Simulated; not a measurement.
Input

```yaml
crystal:
  lattice:
    - [3.0081208822, 0.0, 0.0]
    - [-1.5040604411, 2.6051091017, 0.0]
    - [0.0, 0.0, 4.8391781463]
  atoms:
    - { symbol: Al, position: [0.3333333333, 0.6666666667, 0.25] }
    - { symbol: Al, position: [0.6666666667, 0.3333333333, 0.75] }
hamiltonian:
  xc: rpbe
  pseudopotentials:
    kind: paw
    paw:
      Al: "pseudopotentials/Al.paw"
basis:
  ecutwfc: 420
  fft_grid_basis: typed
kpoints:
  mp_grid: { grid: [14, 14, 8], shift: [0, 0, 0] }
magnetization:
  spin_polarized: false
scf:
  occupations: { method: fermi_dirac, width: 0.1 }
  lower_state_search: "off"
output:
  stress: true
```

Output

```
Engine: dft, x86_64-unknown-linux-gnu
Pseudopotentials: kind: paw
Pseudopotential: Al, paw, valence charge 3, recommended cutoff 420 eV (normal) 
Functional definition: RPBE
  parameter kappa = 0.804
  parameter beta = 0.06672455060314922
  exchange = rpbe_x(kappa = kappa, mu = beta*pi^2/3)
  correlation = pbe_c(beta = beta)
Crystal: 2 atoms, lattice volume = 37.922 Å³
Basis set: ecut = 420 eV, 713 PW (Γ)
Bands: 7, of which v1, the nominal top of the filled ones, is band 3 counted from 1 (2 counted from 0)
Symmetry: 24 space group operations
Space group: P63/mmc (ITA 194), of the structure as read, at distance tolerance 3.4e-5 Å
k-points: 120 of 1568
Non-local potential: Al, projectors of the file, l = 0: 2, l = 1: 2, l = 2: 1
PAW form: soft (Blöchl's): semilocal exchange-correlation on the pseudo side does not see the compensation charge
PAW frozen core: Al, regenerated for the run's functional, and the local potential with it (the file was generated under x = pbe(κ = 0.804, μ = 0.2195149727645171), c = pbe(β = 0.06672455060314922))
PAW one-centre angular grid: Al, 110 points (default); XC on 64 Gauss nodes
Initial density: superposition of atomic densities (neutral atoms: chi_scale 0, normalization atom), corrected by the library's trained network
Initial wavefunctions: pseudopotential atomic-orbital guess
Functional: x = rpbe, c = pbe(β = 0.06672455060314922)
SCF iter   1: F=—  HF=-1080.740586 eV  |F-HF|=—  |Δ(HF+E_count)|=         —  Δρ=2.60e-3  dr2=2.97e-3  ethr=1.77e-3  ⟨swp⟩=5.2  Hψ=6829  notcnv=0
SCF iter   2: F=—  HF=-1080.740074 eV  |F-HF|=—  |Δ(HF+E_count)|=   5.11e-4  Δρ=1.66e-3  dr2=1.23e-3  ethr=4.95e-5  ⟨swp⟩=1.0  Hψ=1800  notcnv=0
SCF iter   3: F=—  HF=-1080.739691 eV  |F-HF|=—  |Δ(HF+E_count)|=   3.83e-4  Δρ=4.95e-5  dr2=7.16e-7  ethr=2.05e-5  ⟨swp⟩=1.5  Hψ=1041  notcnv=0
SCF iter   4: F=—  HF=-1080.739689 eV  |F-HF|=—  |Δ(HF+E_count)|=   1.76e-6  Δρ=7.39e-6  dr2=2.44e-8  ethr=1.19e-8  ⟨swp⟩=2.1  Hψ=1223  notcnv=0
iter 5 did not close the SCF: its close was put off for the readings that it lacked (scf_convergence_deferred on its scf_iter line)
SCF iter   5: F=-1080.739689 eV  HF=-1080.739689 eV  |F-HF|=3.64e-11  |Δ(HF+E_count)|=   1.06e-8  Δρ=4.80e-7  dr2=7.45e-11  ethr=4.07e-10  ⟨swp⟩=2.0  Hψ=1208  notcnv=0
SCF iter   6: F=-1080.739689 eV  HF=-1080.739689 eV  |F-HF|=1.36e-12  |Δ(HF+E_count)|=  4.52e-11  Δρ=5.69e-8  dr2=5.83e-13  ethr=1.24e-12  ⟨swp⟩=1.0  Hψ=2416  notcnv=0
SCF 1 converged in 6 iterations: F = -1080.739689 eV  dr2 = 5.83e-13
SCF converged after 6 iterations
Free energy (F): -1080.739689 eV
Harris-Foulkes:  -1080.739689 eV  (|F-HF|=1.36e-12)
Internal energy: -1080.706296 eV  (E = F + TS)
E sigma→0 (E₀):  -1080.722993 eV
Entropy (-TS):   -0.033394 eV (-16.697 meV/atom)
Fermi energy:    6.655331 eV
--- Per-component energies (eV) ---
  E_band       = 15.725109
  E_kinetic    = 41.550688
  E_local      = 15.953470  (includes V_loc(G=0)·N_el)
  E_nonlocal   = 19.698559
  E_hartree    = 0.183865
  E_xc         = -77.939594
  E_vxc        = -55.355103  (∫ρ·V_xc dr)
  E_paw        = -939.757895  (= ΣΔE_a)
  E_vpaw       = -6.490235  (= ΣTr[D̂ρ^β])
  E_aug_tail   = -0.000002  (compensation charges beyond the density's cutoff)
  E_ewald      = -140.360866
  E_core_change = -0.034523  (= ΣΔE_core)
  E_smearing   = -0.033394  (= −TS)
  E_closure    = 0.000000  (closes the sum)
  Σ components = -1080.739689   (vs F -1080.739689, Δ=0.00e0)
--- Stress (GPa, compression-positive) ---
       -6.679046       0.000000       0.000000
        0.000000      -6.679046       0.000000
        0.000000       0.000000      -5.555251
  P = ⅓ Tr σ = -6.3044 GPa (-63.044 kbar)
```

The RPBE equation of state behind this (2 atoms in its input) took 1.4 s of wall time on 2 threads (processor not recorded). The program was a development build.
